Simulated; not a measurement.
Theory: DFT PBE, scalar-relativistic, plane waves, PAW. All cells share a 420 eV cutoff and Γ-centred k meshes spaced at most about 0.3 Å⁻¹ (about 0.25 or finer for metals, 2π included). No spin polarisation.

Each guess is relaxed in cell and atoms at zero pressure, on a coarse mesh first where it starts far from rest and then on a converged one. The steps can't lower the symmetry of the start, but it can rise. Energies are static (0 K, no zero-point motion).

Two unrelaxed guesses for Si2Bi2S:

A.

```
Si Bi S
1.0
     4.21681    0.00000    0.00000
    -2.10841    3.65187    0.00000
     0.00000    0.00000    7.36372
Si Bi S
2 2 1
Direct
  0.00000 0.00000 0.85848
  0.00000 0.00000 0.14152
  0.33333 0.66667 0.00000
  0.00000 0.00000 0.50000
  0.66667 0.33333 0.00000
```

B.

```
Si Bi S
1.0
     3.95964    0.00000    0.00000
    -1.97982    3.42915    0.00000
     0.00000    0.00000    9.50103
Si Bi S
2 2 1
Direct
  0.33333 0.66667 0.00000
  0.66667 0.33333 0.00000
  0.33333 0.66667 0.50000
  0.66667 0.33333 0.50000
  0.00000 0.00000 0.00000
```

Question: Where do they end, and which end is lower?

Answer: B ends lower, by 284 meV/atom. A: P-6m2 at 22.7 Å³/atom → P-6m2 at 33.2 Å³/atom; B: P6/mmm at 25.8 Å³/atom → P6/mmm at 25.9 Å³/atom. Counting S or Si atoms around Bi (for each partner element, those within 1.25 times its shortest distance or 1.15 times the sum of covalent radii, where it is the nearest in units of that sum or under 1.3; a slash parts the counts of unlike sites), the end of A has Bi 2/9 and the end of B has Bi 2. The end of A holds Si–Si pairs (shortest 2.36 Å); in the end of B the shortest Si–Si distance is 2.92 Å. End of A. Conventional cell: a = 4.941 Å, c = 7.841 Å. Around Si lie 1 Si at 2.36 Å, 1 Bi at 2.74 Å, 3 Bi at 3.09 Å and 3 S at 3.09 Å; Bi on its first site has 3 S at 2.85 Å and 6 Si at 3.09 Å; around S lie 3 Bi at 2.85 Å and 6 Si at 3.09 Å; 1 more site not described. End of B. Conventional cell: a = 5.060 Å, c = 5.843 Å. Si has 3 Si at 2.92 Å, 3 S at 2.92 Å and 2 Bi at 2.92 Å; around Bi lie 3 Bi at 2.92 Å and 2 Si at 2.92 Å; around S lie 6 Si at 2.92 Å.

Ends held by symmetry can be saddle points. Neither end is the lowest form computed: that has space group P-3m1 (No. 164) and lies 0.34 eV/atom below the better end. Even the lowest of the cells shown lies +0.51 eV/atom against the elements. Spin–orbit coupling, which can matter for Bi, is left out. Some structure types and database cells were kept out of the candidates from the start, so a known form may be missing.
